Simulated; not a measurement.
Elements on the sites of an ideal rock salt lattice, at a guessed lattice constant:

```
CELL_PARAMETERS angstrom
-4.36870 -4.36870 0.00000
0.00000 4.36870 4.36870
-4.36870 4.36870 -4.36870
ATOMIC_POSITIONS crystal
N 0.16667 0.33333 0.83333
N 0.66667 0.33333 0.83333
N 0.50000 0.50000 0.50000
N 0.00000 0.50000 0.50000
N 0.33333 0.66667 0.16667
N 0.83333 0.66667 0.16667
N 0.16667 0.83333 0.83333
N 0.66667 0.83333 0.83333
N 0.50000 0.00000 0.50000
N 0.00000 0.00000 0.50000
N 0.33333 0.16667 0.16667
N 0.83333 0.16667 0.16667
V 0.50000 0.00000 0.00000
V 0.16667 0.33333 0.33333
V 0.50000 0.50000 0.00000
V 0.00000 0.50000 0.00000
V 0.66667 0.83333 0.33333
V 0.16667 0.83333 0.33333
Nb 0.00000 0.00000 0.00000
Nb 0.83333 0.16667 0.66667
Nb 0.33333 0.16667 0.66667
Nb 0.66667 0.33333 0.33333
Nb 0.83333 0.66667 0.66667
Nb 0.33333 0.66667 0.66667
```

Cell and atoms were relaxed without symmetry on coarser meshes and computed once more. The calculation used DFT PBE, scalar-relativistic, plane waves, PAW.

Plane waves to 420 eV, a k mesh through Γ of 6×6×5 on the computed 24-atom cell and Gaussian smearing (0.10 eV); no spin polarisation.

The relaxation ran on 3×3×2 (shifted) and then 4×4×3 k points with a smearing of 0.1 eV, from sites shaken by 0.02 Å.

Question: What does the relaxation give?

Answer: A volume of 9.85 Å³/atom and no gap on the mesh. It lies 0.96 eV/atom below the elements' standard states (static lattices, no corrections for gases). The atoms leave their sites by 0.15 Å (root mean square) and 0.28 Å at most, and the cell stretches by up to 1.1 % at fixed volume.

```
N V Nb
1.0
    -4.30909   -4.31774   -0.04487
     0.04513    4.31749    4.30917
    -4.27922    4.24260   -4.27981
N V Nb
12 6 6
Direct
  0.18443 0.34545 0.84415
  0.65444 0.34659 0.84347
  0.49802 0.50338 0.49723
  0.00703 0.49276 0.48737
  0.31930 0.68166 0.16237
  0.84399 0.66795 0.16668
  0.17339 0.82757 0.85419
  0.65610 0.81675 0.84432
  0.50852 0.99418 0.48715
  0.99010 0.01109 0.47836
  0.33353 0.15746 0.16672
  0.83546 0.16541 0.17089
  0.52972 0.02081 0.98720
  0.20255 0.36331 0.31521
  0.48984 0.51158 0.03527
  0.97975 0.47099 0.98733
  0.63750 0.79795 0.31485
  0.16339 0.83786 0.36073
  0.00010 0.00195 0.00777
  0.83247 0.16852 0.67767
  0.32111 0.15031 0.66150
  0.66604 0.33523 0.32271
  0.85101 0.68018 0.66157
  0.32877 0.67293 0.66733
```

The final mesh leaves forces up to 0.12 eV/Å and stresses up to 0.3 GPa: the relaxation ran on a coarser mesh, so the cell's shape, its bonds and its energy belong partly to that mesh.

Cost: 2 runs of about 19 core-minutes in all (earlier runs that led there not counted), on Arm Neoverse V2 (shared hosts).